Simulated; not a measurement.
## Polymorphs and borrowed structures of Cs3KCl4

Cs3KCl4 was placed in 5 structures, borrowed from other compounds or built from prototypes, and relaxed with PBEsol and then r2SCAN+rVV10, symmetry kept. Energies are static, from a final single point; gaps are the least over its mesh and special points. Simulated, non-magnetic, generated structures, which need not be known phases.

| start | ends in | volume (Å³/atom) | energy, r2SCAN+rVV10 (meV/atom) | gap, r2SCAN+rVV10 (eV) | shaken (PBEsol) |
| --- | --- | --- | --- | --- | --- |
| Ca3MnO4 type (No. 12) | C2/m | 38.36 | 6 | 5.47 | returns (8 atoms) |
| Al3GaN4 type (No. 6) | Pmm2 | 48.36 | 99 | 4.85 | returns (8 atoms) |
| Li3SbS4 type (No. 121) | I-42m | 53.02 | 163 | 4.79 | returns (8 atoms) |
| Mg3NiO4 type (No. 221) | Pm-3m | 39.40 | 26 | 5.24 | returns (8 atoms) |
| Na3PSe4 type (No. 217) | Im-3m | 32.57 | 0 | 5.46 | returns (8 atoms) |

Energies count from the lowest cell; the last column tells what a randomly displaced small cell does when relaxed without symmetry, which tests only the distortions that fit it.

The two lowest cells, from Na3PSe4 type (No. 217) and Ca3MnO4 type (No. 12), differ by 6 meV an atom, too little for a functional to decide. PBEsol's relaxations put the cell from Ca3MnO4 type (No. 12) lowest instead. Other structures, not tried here, could lie lower.

The cells in order of energy (the first three):
- Na3PSe4 type (No. 217): Im-3m, 32.57 Å³ an atom. Cs has 8 Cl at 3.48–3.49 Å; K has 8 Cl at 3.48–3.49 Å; Cl has 2 K at 3.48–3.49 Å and 6 Cs at 3.48–3.49 Å.
- Ca3MnO4 type (No. 12): C2/m, 38.36 Å³ an atom. Cs is surrounded by 6 Cl at 3.41–3.43 Å; Cs is surrounded by 6 Cl at 3.41–3.50 Å; K is surrounded by 6 Cl at 3.20–3.21 Å; Cl is surrounded by 2 K at 3.20 Å and 4 Cs at 3.41–3.47 Å; Cl is surrounded by 1 K at 3.21 Å and 5 Cs at 3.42–3.50 Å.
- Mg3NiO4 type (No. 221): Pm-3m, 39.40 Å³ an atom. Cs has 6 Cl at 3.40 Å; K has 6 Cl at 3.40 Å; Cl has 6 Cs at 3.40 Å; Cl has 4 Cs at 3.40 Å and 2 K at 3.40 Å.

The lowest symmetric cell:
```
Cs K Cl
1.0
    -4.02372    4.02372    4.02372
     4.02372   -4.02372    4.02372
     4.02372    4.02372   -4.02372
Cs K Cl
3 1 4
Cartesian
  4.0237 0.0000 0.0000
  0.0000 4.0237 0.0000
  0.0000 0.0000 4.0237
  0.0000 0.0000 0.0000
  -2.0080 2.0080 2.0080
  2.0080 -2.0080 2.0080
  2.0080 2.0080 -2.0080
  2.0157 2.0157 2.0157
```

The runs are scalar-relativistic, without spin-orbit coupling.

For some runs the program warns that the potential is rough where the density is thin, which bears on the empty states there.

Wall-clock times with 8 atoms in the input: PBEsol relaxation (10 runs), 5.3 s to 2.3 min each; r2SCAN+rVV10 single point (5 runs), 12 to 76 s each; r2SCAN+rVV10 relaxation (5 runs), 37 s to 2.4 min each. They ran on 4 threads of Arm Neoverse V1. Launch command: `dft run input.yaml --threads 4 --pin off --max-ram 4608MiB --backend cpu --events-out ev --progress --plain --runs-dir out`. The times give a sense of scale, and aren't a controlled comparison. The hosts were shared with other jobs. The program was a development build.
